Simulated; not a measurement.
Method: DFT PBE, scalar-relativistic, plane waves, PAW. All cells share a 420 eV cutoff and Γ-centred k meshes spaced at most about 0.3 Å⁻¹ (about 0.25 or finer for metals, 2π included). No spin polarisation.

Formation energies are uncorrected and refer to the elements' standard structures at the same level.

Temperature and zero-point effects are left out. The comparison covers the computed candidates alone. Weakly bound directions are ill-defined at this level, which has no dispersion term. The reference form of Se is held partly by dispersion forces, which this level lacks.

A search for TiMoSe4 gave 5 distinct relaxed structures. Coordination counts Se atoms around Mo and Ti (those within 1.25 times the shortest such distance or 1.15 times the sum of covalent radii). Cells relaxed within their symmetry can be saddle points.

Question: What is the best candidate for TiMoSe4?

Answer: The one with space group P3m1 (No. 156), reached from: a cell proposed by chemical analogy. It has a = 3.407 Å, c = 14.530 Å, 24.4 Å³/atom, no gap on the mesh. Ti has 6 Se at 2.54 Å; around Mo lie 6 Se at 2.56 Å; Se on its first site has 3 Ti at 2.54 Å; Se on its second site is surrounded by 3 Ti at 2.54 Å; 2 more sites not described. Its energy over the elements is −0.88 eV/atom. A negative formation energy is needed for stability but isn't enough: competing phases decide. An observed structure of this formula, if there is one, may be missing.

```cif
data_structure
_symmetry_space_group_name_H-M 'P3m1'
_symmetry_Int_Tables_number 156
_cell_length_a 3.4075
_cell_length_b 3.4075
_cell_length_c 14.5302
_cell_angle_alpha 90.000
_cell_angle_beta 90.000
_cell_angle_gamma 120.000
_cell_volume 146.10
loop_
_atom_site_label
_atom_site_type_symbol
_atom_site_symmetry_multiplicity
_atom_site_Wyckoff_symbol
_atom_site_fract_x
_atom_site_fract_y
_atom_site_fract_z
_atom_site_occupancy
Ti1 Ti 1 a 0.00000 0.00000 0.00104 1
Mo1 Mo 1 b 0.33333 0.66667 0.49897 1
Se1 Se 1 b 0.33333 0.66667 0.11157 1
Se2 Se 1 c 0.66667 0.33333 0.89049 1
Se3 Se 1 a 0.00000 0.00000 0.38613 1
Se4 Se 1 a 0.00000 0.00000 0.61181 1
```

Question: How much higher is the P2/m structure with 23.1 Å³/atom and coordination Ti 6, Mo 6 (reached from: a cell proposed by chemical analogy)?

Answer: 123 meV/atom. It has no gap on its mesh.

Question: How much higher is the P-3m1 structure with 23.2 Å³/atom and coordination Ti 6, Mo 6 (reached from: a cell proposed by chemical analogy)?

Answer: 117 meV/atom. It has no gap on its mesh.
